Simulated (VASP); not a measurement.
# KCl: parallel tempering

KCl, Fm-3m (no. 225), 8 atoms in the cell. PBE, parallel tempering; PAW potentials K_pv, Cl (PBE set).

Ensemble: parallel tempering; Temperatures (K): 500, 550, 605, 666; Steps between swap attempts: 5.

## Input

01/INCAR:
```
GGA = PE
PREC = Normal
ENCUT = 260
EDIFF = 1e-05
NELMIN = 4
NELM = 60
ALGO = Normal
LREAL = Auto
LASPH = .TRUE.
ISMEAR = 0
SIGMA = 0.05
ISYM = 0
LWAVE = .FALSE.
LCHARG = .FALSE.
IBRION = 0
NSW = 206
POTIM = 2.0
ISIF = 2
RANDOM_SEED = 382157 0 0
MDALGO = 1
ANDERSEN_PROB = 0.1
IMAGES = 4
LTEMPER = .TRUE.
NTEMPER = 5
TEBEG = 500
TEEND = 500
```

02/INCAR:
```
GGA = PE
PREC = Normal
ENCUT = 260
EDIFF = 1e-05
NELMIN = 4
NELM = 60
ALGO = Normal
LREAL = Auto
LASPH = .TRUE.
ISMEAR = 0
SIGMA = 0.05
ISYM = 0
LWAVE = .FALSE.
LCHARG = .FALSE.
IBRION = 0
NSW = 206
POTIM = 2.0
ISIF = 2
RANDOM_SEED = 382158 0 0
MDALGO = 1
ANDERSEN_PROB = 0.1
IMAGES = 4
LTEMPER = .TRUE.
NTEMPER = 5
TEBEG = 550
TEEND = 550
```

03/INCAR:
```
GGA = PE
PREC = Normal
ENCUT = 260
EDIFF = 1e-05
NELMIN = 4
NELM = 60
ALGO = Normal
LREAL = Auto
LASPH = .TRUE.
ISMEAR = 0
SIGMA = 0.05
ISYM = 0
LWAVE = .FALSE.
LCHARG = .FALSE.
IBRION = 0
NSW = 206
POTIM = 2.0
ISIF = 2
RANDOM_SEED = 382159 0 0
MDALGO = 1
ANDERSEN_PROB = 0.1
IMAGES = 4
LTEMPER = .TRUE.
NTEMPER = 5
TEBEG = 605
TEEND = 605
```

04/INCAR:
```
GGA = PE
PREC = Normal
ENCUT = 260
EDIFF = 1e-05
NELMIN = 4
NELM = 60
ALGO = Normal
LREAL = Auto
LASPH = .TRUE.
ISMEAR = 0
SIGMA = 0.05
ISYM = 0
LWAVE = .FALSE.
LCHARG = .FALSE.
IBRION = 0
NSW = 206
POTIM = 2.0
ISIF = 2
RANDOM_SEED = 382160 0 0
MDALGO = 1
ANDERSEN_PROB = 0.1
IMAGES = 4
LTEMPER = .TRUE.
NTEMPER = 5
TEBEG = 666
TEEND = 666
```

INCAR:
```
GGA = PE
PREC = Normal
ENCUT = 260
EDIFF = 1E-5
NELMIN = 4
NELM = 60
ALGO = Normal
LREAL = Auto
LASPH = True
ISMEAR = 0
SIGMA = 0.05
ISYM = 0
LWAVE = False
LCHARG = False
IBRION = 0
NSW = 206
POTIM = 2.0
ISIF = 2
RANDOM_SEED = 382157 0 0
MDALGO = 1
ANDERSEN_PROB = 0.1
IMAGES = 4
LTEMPER = True
NTEMPER = 5
TEBEG = 500
TEEND = 500
```

KPOINTS:
```
k-points
0
Monkhorst-Pack
  2 2 2
```

01/POSCAR:
```
KCl
1.0
    6.2929400000      0.0000000000      0.0000000000
    0.0000000000      6.2929400000      0.0000000000
    0.0000000000      0.0000000000      6.2929400000
K Cl
4 4
Direct
    0.0000000000      0.0000000000      0.0000000000
    0.0000000000      0.5000000000      0.5000000000
    0.5000000000      0.0000000000      0.5000000000
    0.5000000000      0.5000000000      0.0000000000
    0.5000000000      0.0000000000      0.0000000000
    0.5000000000      0.5000000000      0.5000000000
    0.0000000000      0.0000000000      0.5000000000
    0.0000000000      0.5000000000      0.0000000000
```

02/POSCAR:
```
KCl
1.0
    6.2929400000      0.0000000000      0.0000000000
    0.0000000000      6.2929400000      0.0000000000
    0.0000000000      0.0000000000      6.2929400000
K Cl
4 4
Direct
    0.0000000000      0.0000000000      0.0000000000
    0.0000000000      0.5000000000      0.5000000000
    0.5000000000      0.0000000000      0.5000000000
    0.5000000000      0.5000000000      0.0000000000
    0.5000000000      0.0000000000      0.0000000000
    0.5000000000      0.5000000000      0.5000000000
    0.0000000000      0.0000000000      0.5000000000
    0.0000000000      0.5000000000      0.0000000000
```

03/POSCAR:
```
KCl
1.0
    6.2929400000      0.0000000000      0.0000000000
    0.0000000000      6.2929400000      0.0000000000
    0.0000000000      0.0000000000      6.2929400000
K Cl
4 4
Direct
    0.0000000000      0.0000000000      0.0000000000
    0.0000000000      0.5000000000      0.5000000000
    0.5000000000      0.0000000000      0.5000000000
    0.5000000000      0.5000000000      0.0000000000
    0.5000000000      0.0000000000      0.0000000000
    0.5000000000      0.5000000000      0.5000000000
    0.0000000000      0.0000000000      0.5000000000
    0.0000000000      0.5000000000      0.0000000000
```

04/POSCAR:
```
KCl
1.0
    6.2929400000      0.0000000000      0.0000000000
    0.0000000000      6.2929400000      0.0000000000
    0.0000000000      0.0000000000      6.2929400000
K Cl
4 4
Direct
    0.0000000000      0.0000000000      0.0000000000
    0.0000000000      0.5000000000      0.5000000000
    0.5000000000      0.0000000000      0.5000000000
    0.5000000000      0.5000000000      0.0000000000
    0.5000000000      0.0000000000      0.0000000000
    0.5000000000      0.5000000000      0.5000000000
    0.0000000000      0.0000000000      0.5000000000
    0.0000000000      0.5000000000      0.0000000000
```

Commands:
```
cat potpaw_PBE.64/K_pv/POTCAR potpaw_PBE.64/Cl/POTCAR > POTCAR
mpirun -np 4 vasp_std > vasp.out
```

## Result

Mean potential energy by target temperature, over all images (they swap their temperatures):

| Target temperature (K) | Mean potential energy (eV/atom) |
|---|---|
| 500 | -3.3295 |
| 550 | -3.3278 |
| 605 | -3.3236 |
| 666 | -3.3160 |

01/OSZICAR:
```
N       E                     dE             d eps       ncg     rms          rms(c)
DAV:   1     0.312787009634E+03    0.31279E+03   -0.16974E+04   296   0.884E+02
DAV:   2    -0.204634610567E+01   -0.31483E+03   -0.31209E+03   363   0.244E+02
DAV:   3    -0.278057639621E+02   -0.25759E+02   -0.25729E+02   271   0.667E+01
DAV:   4    -0.281609789268E+02   -0.35521E+00   -0.35493E+00   350   0.937E+00
DAV:   5    -0.281665044223E+02   -0.55255E-02   -0.55254E-02   343   0.113E+00    0.665E+00
DAV:   6    -0.270382297278E+02    0.11283E+01   -0.28196E+00   299   0.596E+00    0.564E+00
DAV:   7    -0.269867810781E+02    0.51449E-01   -0.65807E-01   299   0.322E+00    0.325E+00
DAV:   8    -0.270384318746E+02   -0.51651E-01   -0.68464E-02   270   0.144E+00    0.269E-01
DAV:   9    -0.270424931028E+02   -0.40612E-02   -0.39712E-03   328   0.321E-01    0.190E-01
DAV:  10    -0.270462568672E+02   -0.37638E-02   -0.50357E-03   304   0.337E-01    0.269E-02
DAV:  11    -0.270462759624E+02   -0.19095E-04   -0.26604E-04   320   0.794E-02    0.173E-02
DAV:  12    -0.270462786074E+02   -0.26450E-05   -0.92645E-06   208   0.144E-02
[... left out ...]
[... last step whole ...]
       N       E                     dE             d eps       ncg     rms          rms(c)
DAV:   1    -0.264835579918E+02   -0.12351E-02   -0.13340E+00   264   0.487E+00    0.444E-01
DAV:   2    -0.264878413077E+02   -0.42833E-02   -0.46274E-02   318   0.101E+00    0.197E-01
DAV:   3    -0.264876480522E+02    0.19326E-03   -0.53102E-04   376   0.128E-01    0.141E-01
DAV:   4    -0.264875347345E+02    0.11332E-03   -0.66645E-04   336   0.108E-01    0.637E-02
DAV:   5    -0.264875450508E+02   -0.10316E-04   -0.91118E-05   304   0.426E-02    0.239E-02
DAV:   6    -0.264875456718E+02   -0.62096E-06   -0.97352E-06   160   0.155E-02
    206 T=   512. E= -.26023906E+02 F= -.26487546E+02 E0= -.26487546E+02  EK= 0.46364E+00 SP= 0.00E+00 SK= 0.00E+00
```

Limits: 412 fs of 8 atoms are too short for converged averages.

VASP 6.6.1 took 842 s on 4 cores (Intel Xeon 6975P-C (Granite Rapids)), a shared host.
